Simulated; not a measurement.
SrCl2 in the 3R-MoS2 structure, relaxed with r2SCAN+rVV10, was run under altered settings. All numbers are computed, without spin polarisation but where a row says otherwise.

```
Sr Cl
1.0
     2.08574    1.20420    6.13505
    -2.08574    1.20420    6.13505
     0.00000   -2.40841    6.13505
Sr Cl
1 2
Direct
  0.00020 0.00020 0.00020
  0.42277 0.42277 0.42277
  0.24369 0.24369 0.24369
```

The base run's other keys:
```yaml
kpoints:
  mp_grid: { grid: [4, 4, 4] }
hamiltonian:
  xc: hse06
scf:
  occupations: { method: fixed }
  n_extra_bands: 4
```

It takes 13 iterations with 1779 plane waves at 420 eV and 13 k points, and leaves a mean stress of +0.78 GPa. The gap over this mesh is 5.573 eV.

Outcomes, with energy and stress as changes against the base:

| setting | outcome | ΔF (meV/atom) | Δ mean stress (GPa) | gap on the mesh (eV) | iterations |
| --- | --- | --- | --- | --- | --- |
| PBE hybrid, exx coeff 0.3, omega 0.3 1/Å | converged | – | -0.1 | 5.544 | 13 |
| PBE hybrid, exx coeff 0.5, omega 0.1 1/Å | converged | – | -0.5 | 7.554 | 17 |
| PBE hybrid, exx coeff 1.5, unscreened | refused | – | – | – | – |

A dash marks a value that wasn't obtained or can't be compared. Stress is positive in compression.

- PBE hybrid, exx coeff 0.3, omega 0.3 1/Å. That is 30 % exact exchange, screened with ω = 0.3 1/Å, against HSE06's 25 % screened at 0.208 1/Å. The mean stress moves by -0.1 GPa and the gap on the mesh by -0.029 eV (to 5.544). Totals of different functionals aren't comparable.
- PBE hybrid, exx coeff 0.5, omega 0.1 1/Å. That is 50 % exact exchange, screened with ω = 0.1 1/Å, against HSE06's 25 % screened at 0.208 1/Å. The mean stress moves by -0.5 GPa and the gap on the mesh by +1.982 eV (to 7.554). Totals of different functionals aren't comparable. The program warns that on this mesh the truncation of the exchange isn't bounded, so part of the change can be an error of the mesh.
- PBE hybrid, exx coeff 1.5, unscreened. It is rejected at once. Error: invalid value for `hamiltonian.xc.exx.coeff`: must be finite and in (0, 1]; got 1.5

The stress of a hybrid is loosely converged in these runs.

The meshes of the hybrids are coarse, so their gaps aren't converged to the digits shown.
